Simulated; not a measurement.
Method: DFT PBE, scalar-relativistic, plane waves, PAW. All cells share a 420 eV cutoff and Γ-centred k meshes spaced at most about 0.3 Å⁻¹ (about 0.25 or finer for metals, 2π included). Spin is collinear.

Each guess is relaxed in cell and atoms at zero pressure, on a coarse mesh first where it starts far from rest and then on a converged one. The steps can't lower the symmetry of the start, but it can rise. Energies are static (0 K, no zero-point motion).

Two unrelaxed guesses for Sc2InN3:

A.

```xyz
6
Lattice="5.6326 0.0000 0.0000 -2.8163 4.8780 0.0000 0.0000 0.0000 3.2409" Properties=species:S:1:pos:R:3 pbc="T T T"
Sc    0.0000    3.2520    1.6204
Sc    2.8163    1.6260    1.6204
In    0.0000    0.0000    1.6204
N    -1.4082    2.4390    0.0000
N     2.8163    0.0000    0.0000
N     1.4081    2.4390    0.0000
```

B.

```xyz
6
Lattice="5.7464 0.0000 0.0000 -2.8732 4.9765 0.0000 0.0000 0.0000 3.1865" Properties=species:S:1:pos:R:3 pbc="T T T"
Sc    0.0000    3.3177    0.0000
Sc    2.8732    1.6588    0.0000
In    0.0000    0.0000    0.0000
N     2.8732    0.0000    1.5932
N     1.4366    2.4883    1.5932
N    -1.4366    2.4883    1.5932
```

Question: Which guess leads to the lower structure, and by how much?

Answer: Both fall into one structure. A: P6/mmm at 14.8 Å³/atom → P6/mmm at 13.9 Å³/atom; B: P6/mmm at 15.2 Å³/atom → P6/mmm at 13.9 Å³/atom. Conventional cell: a = 5.688 Å, c = 2.986 Å. Sc has 6 N at 2.22 Å, 2 Sc at 2.99 Å, 3 Sc at 3.28 Å and 3 In at 3.28 Å; around In lie 2 In at 2.99 Å, 12 N at 3.21 Å and 6 Sc at 3.28 Å; around N lie 4 Sc at 2.22 Å, 6 N at 2.84–2.99 Å and 4 In at 3.21 Å.

```
Sc In N
1.0
     5.68762    0.00000    0.00000
    -2.84381    4.92562    0.00000
     0.00000    0.00000    2.98554
Sc In N
2 1 3
Cartesian
  0.0000 3.2837 0.0000
  2.8438 1.6419 0.0000
  0.0000 0.0000 0.0000
  2.8438 0.0000 1.4928
  1.4219 2.4628 1.4928
  -1.4219 2.4628 1.4928
```

Ends held by symmetry can be saddle points. This end isn't the lowest form computed: that has Sc and In ordered on rock salt sites, space group P-3m1 (No. 164) and lies 0.65 eV/atom below it. The magnetic state reached may not be the lowest. Some structure types and database cells were kept out of the candidates from the start, so a known form may be missing.
